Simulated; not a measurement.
Computed with an electronic-structure code, DFT PBE, scalar-relativistic, plane waves, PAW. All cells share a 420 eV cutoff and Γ-centred k meshes spaced about 0.3 Å⁻¹ or finer (0.25 for metals, 2π included). Collinear spin where magnetic atoms keep a moment.

Relaxed structures of Yb4ScTl, with energies over the first row. Coordination counts all near atoms (those within 1.25 times the shortest distance at each site; a slash parts the counts of unlike sites).

| # | form | sites | V (Å³/atom) | coordination | ΔE (meV/atom) | moments |
| --- | --- | --- | --- | --- | --- | --- |
| 1 | P-3m1 | Yb 2d, 2d; Sc 1a; Tl 1b | 31.6 | Yb 12, Sc 12, Tl 12 | 0 | ferromagnetic moments up to 0.4 μB |
| 2 | P6/mmm | Yb 4h; Sc 1a; Tl 1b | 28.9 | Yb 11, Sc 14, Tl 14 | 28 | no moments |
| 3 | Pmmm | Yb 2s, 2t; Sc 1g; Tl 1a | 29.5 | Yb 11, Sc 14, Tl 14 | 66 | no moments |
| 4 | P4mm | Yb 1b, 2c, 1b; Sc 1a; Tl 1a | 31.8 | Yb 9/12, Sc 9, Tl 9 | 135 | no moments |

A further structure, relaxed alike (ferromagnetic moments up to 0.4 μB):

```xyz
6
Lattice="3.6110 0.0000 0.0000 -1.8055 3.1272 0.0000 0.0000 0.0000 16.8320" Properties=species:S:1:pos:R:3 pbc="T T T"
Yb    0.0000    2.0848   11.1477
Yb    0.0000    0.0000   14.2583
Yb    0.0000    0.0000    2.5736
Yb    0.0000    2.0848    5.6843
Sc    1.8055    1.0424    8.4160
Tl    1.8055    1.0424    0.0000
```

Q: Where does it fall in the ranking, and at what energy?

A: It falls between rows 1 and 2, 15 meV/atom above row 1, with space group P-6m2 (No. 187) and 31.7 Å³/atom. Counting all near atoms, this cell and row 1 both have Yb 12, Sc 12, Tl 12. Yb on its first site is surrounded by 3 Sc at 3.44 Å and 9 Yb at 3.61–3.74 Å; around Yb on its second site lie 3 Tl at 3.31 Å and 9 Yb at 3.61–3.74 Å; around Sc lie 6 Yb at 3.44 Å and 6 Sc at 3.61 Å; Tl is surrounded by 6 Yb at 3.31 Å and 6 Tl at 3.61 Å.

The k mesh leaves some 4 meV/atom of noise in the energy of each metallic cell. These runs have no spin–orbit coupling, which can matter for Tl. A magnetic state wasn't ruled out in cells without spin, among them P4mm. The 4f shell of Yb is treated without a Hubbard U. The magnetic state reached may not be the lowest. Trial moments fell under 0.15 μB along the way in P6/mmm and Pmmm; another start might hold them. Cells relaxed within their symmetry can be saddle points. Some types were kept out of the candidates beforehand, so the set may lack a known form.

Cost: 8 of the runs behind this (inputs of 6 atoms; 1 unconverged or failed) lasted 1.8 to 18 min of wall time each (median 3.6 min), on one thread of Arm Neoverse V1. Of these: PBE single point (2 runs), 1.8 to 2.4 min each; PBE cell relaxation (5 runs), 2.2 to 18 min each. Launch command: `dft run input.yaml --threads 1 --pin off --max-ram 2560MiB --backend cpu --events-out ev --progress --plain --runs-dir out`. Each time covers all that its run computed. The hosts were shared, so the times are rough. The program was a development build.
